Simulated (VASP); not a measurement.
# Pd: spin susceptibility from a Zeeman field

Pd, Fm-3m (no. 225), 1 atom in the cell. PBEsol, Zeeman field on the spins; PAW potentials Pd (PBE set).

BEXT (eV): 0.01.

## Input

INCAR.step1:
```
SYSTEM = Pd
PREC = Accurate
ENCUT = 600
EDIFF = 1E-7
NELM = 200
ALGO = Normal
ISMEAR = -1
SIGMA = 0.026
LREAL = .FALSE.
LASPH = .TRUE.
LMAXMIX = 4
LORBIT = 11
LWAVE = .FALSE.
LCHARG = .TRUE.
GGA = PS
ISPIN = 2
MAGMOM = 1*0
NBANDS = 12
```

INCAR.step2, as INCAR.step1 but for:
```
- LCHARG = .TRUE.
+ LCHARG = .FALSE.
+ BEXT = -0.01
+ ICHARG = 11
```

INCAR.step3, as INCAR.step2 but for:
```
- BEXT = -0.01
+ BEXT = 0.01
```

INCAR.step4, as INCAR.step3 but for:
```
- BEXT = 0.01
- ICHARG = 11
+ BEXT = -0.01
+ ICHARG = 1
```

INCAR.step5, as INCAR.step4 but for:
```
- BEXT = -0.01
+ BEXT = 0.01
```

KPOINTS:
```
Automatic mesh
0
Gamma
  38 38 38
  0 0 0
```

POSCAR:
```
Pd
1.0
    0.0000000000      1.9465000000      1.9465000000
    1.9465000000      0.0000000000      1.9465000000
    1.9465000000      1.9465000000      0.0000000000
Pd
1
Direct
    0.0000000000      0.0000000000      0.0000000000
```

Commands (each step's output is kept before the next begins):
```
cat potpaw_PBE.64/Pd/POTCAR > POTCAR
cp INCAR.step1 INCAR
mpirun -np 4 vasp_std > vasp.out
cp INCAR.step2 INCAR
mpirun -np 4 vasp_std > vasp.out
cp INCAR.step3 INCAR
mpirun -np 4 vasp_std > vasp.out
cp INCAR.step4 INCAR
mpirun -np 4 vasp_std > vasp.out
cp INCAR.step5 INCAR
mpirun -np 4 vasp_std > vasp.out
```

## Result

- Spin response (muB per atom per eV): 29.42
- Stoner enhancement: 11.83
- Spin susceptibility (1e-6 emu per mole of atoms): 953

Spin moment in the field:

| BEXT (eV) | Density fixed (muB) | Density relaxed (muB) |
|---|---|---|
| -0.010 | 0.0249 | 0.2942 |
| 0.010 | -0.0249 | -0.2941 |

BEXT raises the spin-up levels and lowers the spin-down ones by its value.

Limits: The moment is large for this field, so the response needn't be linear.

VASP 6.6.1 took 656 s on 4 cores (Intel Xeon 6975P-C (Granite Rapids)), a shared host.
